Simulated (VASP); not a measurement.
## VASP 6.6.1, PBE single-point calculation, GaP (strained wurtzite)

INCAR

```
SIGMA = 0.02
IBRION = -1
GGA = PE
ENCUT = 520
ISIF = 2
NELM = 120
PREC = Accurate
LWAVE = .FALSE.
LCHARG = .FALSE.
NBANDS = 26
EDIFF = 1E-7
ISMEAR = -1
LASPH = .TRUE.
LREAL = .FALSE.
NSW = 0
```

KPOINTS

```
KPOINTS created by Atomic Simulation Environment
0
Gamma
12 12 4
0 0 0
```

KPOINTS_OPT

```
special points
6
Reciprocal
0.0000000000 0.0000000000 0.0000000000 1
0.5000000000 0.0000000000 0.0000000000 1
0.3333333333 0.3333333333 0.0000000000 1
0.0000000000 0.0000000000 0.5000000000 1
0.5000000000 0.0000000000 0.5000000000 1
0.3333333333 0.3333333333 0.5000000000 1
```

POSCAR

```
Ga P
 1.0000000000000000
     3.8421141783299215    0.0000000000288675    0.0000000000000000
    -1.9210570891899608    3.3273684826596535    0.0000000000000000
     0.0000000000000000    0.0000000000000000    6.1468774803999997
 Ga  P
   2   2
Cartesian
 -0.0000000000166667  2.2182456551160579 -0.0094810184872996
  1.9210570891566272  1.1091228275724627  3.0639577217127010
 -0.0000000000166667  2.2182456551160579  2.3145600736372991
  1.9210570891566272  1.1091228275724627  5.3879988138373012
```

VASP ran with the recommended PBE PAW datasets (36 valence electrons in the cell).

Command

```
mpirun -np 1 vasp_std
```

From OUTCAR

```
k-points           NKPTS =     57   k-points in BZ     NKDIM =     57   number of bands    NBANDS=     26

   NELECT =      36.0000    total number of electrons

   dimension x,y,z NGX =    30 NGY =   30 NGZ =   48
   dimension x,y,z NGXF=    60 NGYF=   60 NGZF=   96

  energy-cutoff  :      520.00
  volume of cell :       78.58
      direct lattice vectors                 reciprocal lattice vectors
     3.842114178  0.000000000  0.000000000     0.260273369  0.150268899  0.000000000
    -1.921057089  3.327368483  0.000000000    -0.000000000  0.300537799  0.000000000
     0.000000000  0.000000000  6.146877480     0.000000000  0.000000000  0.162684225

 k-points in reciprocal lattice and weights: KPOINTS created by Atomic Simulation Env
   0.00000000  0.00000000  0.00000000       0.002
   0.08333333  0.00000000  0.00000000       0.010
   0.16666667  0.00000000  0.00000000       0.010
   0.25000000 -0.00000000  0.00000000       0.010
   0.33333333 -0.00000000  0.00000000       0.010
   0.41666667  0.00000000  0.00000000       0.010
   0.50000000 -0.00000000  0.00000000       0.005
   0.08333333  0.08333333  0.00000000       0.010
   ...

 E-fermi :   5.4043

 k-point     1 :       0.0000    0.0000    0.0000
  band No.  band energies     occupation
      1      -9.7509      2.00000
      2      -9.6477      2.00000
      3      -9.6400      2.00000
      4      -9.6400      2.00000
      5      -9.6235      2.00000
      6      -9.6235      2.00000
      7      -9.5500      2.00000
      8      -9.5500      2.00000
      9      -9.5244      2.00000
     10      -9.5244      2.00000
     11      -7.7734      2.00000
     12      -5.4721      2.00000
     13      -1.8013      2.00000
     14       3.6091      2.00000
     15       3.6091      2.00000
     16       5.0024      2.00000
     17       5.0024      2.00000
     18       5.0206      2.00000
     19       6.1499      0.00000
     20       7.2239      0.00000
     21       8.5603      0.00000
     22       8.5603      0.00000
     23       9.3409      0.00000
     24      10.5708      0.00000
     25      10.5708      0.00000
     26      12.8629      0.00000

 k-point     2 :       0.0833    0.0000    0.0000
  band No.  band energies     occupation
      1      -9.7521      2.00000
      2      -9.6504      2.00000
      3      -9.6428      2.00000
      4      -9.6376      2.00000
      5      -9.6212      2.00000
      6      -9.6205      2.00000
      7      -9.5511      2.00000
      8      -9.5499      2.00000
      9      -9.5262      2.00000
     10      -9.5237      2.00000
     11      -7.6908      2.00000
     12      -5.4076      2.00000
     13      -1.7555      2.00000
     14       2.9617      2.00000
     15       3.4550      2.00000
     16       4.3429      2.00000
     17       4.9049      2.00000
     18       4.9083      2.00000
     19       6.7037      0.00000
     20       7.6827      0.00000
     21       8.5121      0.00000
     22       8.7479      0.00000
     23       9.4965      0.00000
     24      10.5463      0.00000
     25      10.8575      0.00000
     26      12.3053      0.00000

 k-point     3 :       0.1667    0.0000    0.0000
  band No.  band energies     occupation
      1      -9.7560      2.00000
      2      -9.6691      2.00000
      3      -9.6382      2.00000
      4      -9.6316      2.00000
      5      -9.6144      2.00000
      6      -9.6125      2.00000
      7      -9.5542      2.00000
      8      -9.5490      2.00000
      9      -9.5311      2.00000
     10      -9.5217      2.00000
     11      -7.4487      2.00000
     12      -5.2223      2.00000
     13      -1.6425      2.00000
     14       1.8440      2.00000
     15       3.0975      2.00000
     16       3.1426      2.00000
     17       4.5561      2.00000
     18       4.6553      2.00000
     19       7.1154      0.00000
     20       8.2325      0.00000
     21       8.9441      0.00000
     22       9.1954      0.00000
     23       9.6598      0.00000
     24      10.9868      0.00000
     25      11.5210      0.00000
     26      11.6254      0.00000

 k-point     4 :       0.2500   -0.0000    0.0000
  band No.  band energies     occupation
      1      -9.7621      2.00000
      2      -9.6937      2.00000
      3      -9.6314      2.00000
      4      -9.6247      2.00000
      5      -9.6041      2.00000
      6      -9.6019      2.00000
      7      -9.5586      2.00000
      8      -9.5461      2.00000
      9      -9.5371      2.00000
     10      -9.5191      2.00000
     11      -7.0630      2.00000
     12      -4.9498      2.00000
     13      -1.5644      2.00000
     14       0.8927      2.00000
     15       1.8986      2.00000
     16       2.7021      2.00000
     17       4.0122      2.00000
     18       4.3382      2.00000
     19       6.9095      0.00000
     20       8.4004      0.00000
     21       9.4671      0.00000
     22       9.5862      0.00000
     23       9.9543      0.00000
     24      11.2648      0.00000
     25      12.2636      0.00000
     26      12.7064      0.00000

 k-point     5 :       0.3333   -0.0000    0.0000
  band No.  band energies     occupation
      1      -9.7685      2.00000
      2      -9.7168      2.00000
      3      -9.6253      2.00000
      4      -9.6195      2.00000
      5      -9.5933      2.00000
      6      -9.5918      2.00000
      7      -9.5632      2.00000
      8      -9.5424      2.00000
      9      -9.5410      2.00000
     10      -9.5162      2.00000
     11      -6.5655      2.00000
     12      -4.6814      2.00000
     13      -1.6952      2.00000
     14       0.4382      2.00000
     15       0.7796      2.00000
     16       2.3715      2.00000
     17       3.3708      2.00000
     18       4.0550      2.00000
     19       6.6408      0.00000
     20       8.2714      0.00000
     21       9.3014      0.00000
     22       9.7107      0.00000
     23      10.4147      0.00000
     24      12.1710      0.00000
     25      12.8166      0.00000
     26      13.7079      0.00000

 k-point     6 :       0.4167    0.0000    0.0000
  band No.  band energies     occupation
      1      -9.7730      2.00000
      2      -9.7331      2.00000
      3      -9.6212      2.00000
      4      -9.6168      2.00000
      5      -9.5850      2.00000
      6      -9.5849      2.00000
      7      -9.5671      2.00000
      8      -9.5458      2.00000
      9      -9.5358      2.00000
     10      -9.5139      2.00000
     11      -6.0354      2.00000
     12      -4.5978      2.00000
     13      -1.8747      2.00000
     14      -0.2217      2.00000
     15       0.5916      2.00000
     16       2.1574      2.00000
     17       2.7821      2.00000
     18       3.8658      2.00000
     19       6.4472      0.00000
     20       8.1169      0.00000
     21       9.1107      0.00000
     22       9.6907      0.00000
     23      10.9181      0.00000
     24      12.3099      0.00000
     25      13.2791      0.00000
     26      14.5183      0.00000

 k-point     7 :       0.5000   -0.0000    0.0000
  band No.  band energies     occupation
      1      -9.7745      2.00000
      2      -9.7391      2.00000
      3      -9.6198      2.00000
      4      -9.6161      2.00000
      5      -9.5824      2.00000
      6      -9.5818      2.00000
      7      -9.5688      2.00000
      8      -9.5468      2.00000
      9      -9.5337      2.00000
     10      -9.5129      2.00000
     11      -5.7412      2.00000
     12      -4.6780      2.00000
     13      -1.8615      2.00000
     14      -0.6456      2.00000
     15       0.7181      2.00000
     16       2.0837      2.00000
     17       2.5093      2.00000
     18       3.7998      2.00000
     19       6.3769      0.00000
     20       8.0566      0.00000
     21       9.0396      0.00000
     22       9.6698      0.00000
     23      11.3191      0.00000
     24      11.9633      0.00000
     25      13.4906      0.00000
     26      14.7853      0.00000

 k-point     8 :       0.0833    0.0833    0.0000
  band No.  band energies     occupation
      1      -9.7547      2.00000
      2      -9.6631      2.00000
      3      -9.6396      2.00000
      4      -9.6335      2.00000
      5      -9.6168      2.00000
      6      -9.6151      2.00000
      7      -9.5527      2.00000
      8      -9.5499      2.00000
      9      -9.5292      2.00000
     10      -9.5226      2.00000
     11      -7.5285      2.00000
     12      -5.2825      2.00000
     13      -1.6753      2.00000
     14       2.1886      2.00000
     15       3.0718      2.00000
     16       3.5662      2.00000
     17       4.6675      2.00000
     18       4.6849      2.00000
     19       7.2941      0.00000
     20       8.0360      0.00000
     21       8.5569      0.00000
     22       9.1805      0.00000
     23       9.7663      0.00000
     24      10.5029      0.00000
     25      11.4784      0.00000
     26      11.8975      0.00000

 ...

  Total        1.8162955      1.8162955      4.1875198     -0.0000000     -0.0000000      0.0000000
  in kB       37.0315050     37.0315050     85.3771649     -0.0000000     -0.0000000      0.0000000
  external PRESSURE =      53.1467250 kB  Pullay stress =       0.0000000 kB

 POSITION                                       TOTAL-FORCE (eV/Angst)
 -----------------------------------------------------------------------------------
     -0.00000      2.21825      6.13740         0.000000     -0.000000     -0.023863
      1.92106      1.10912      3.06396        -0.000000      0.000000     -0.023863
     -0.00000      2.21825      2.31456         0.000000     -0.000000      0.023863
      1.92106      1.10912      5.38800         0.000000      0.000000      0.023863
 -----------------------------------------------------------------------------------
    total drift:                               -0.000000     -0.000000      0.000384

  FREE ENERGIE OF THE ION-ELECTRON SYSTEM (eV)
  ---------------------------------------------------
  free  energy   TOTEN  =       -18.1200743653 eV

  energy  without entropy=      -18.1200743653  energy(sigma->0) =      -18.12007437
```

The gap between bands v and c is 1.13 eV, the least direct gap is 1.13 eV and the pressure is 5.3 GPa. The largest force is 0.02 eV/Å.

Band v is the last that the valence electrons fill when counted band by band, and c is the next.

The run took about 97 s on one core of a shared host (Intel Xeon Platinum 8488C) and held 0.29 GiB at most.
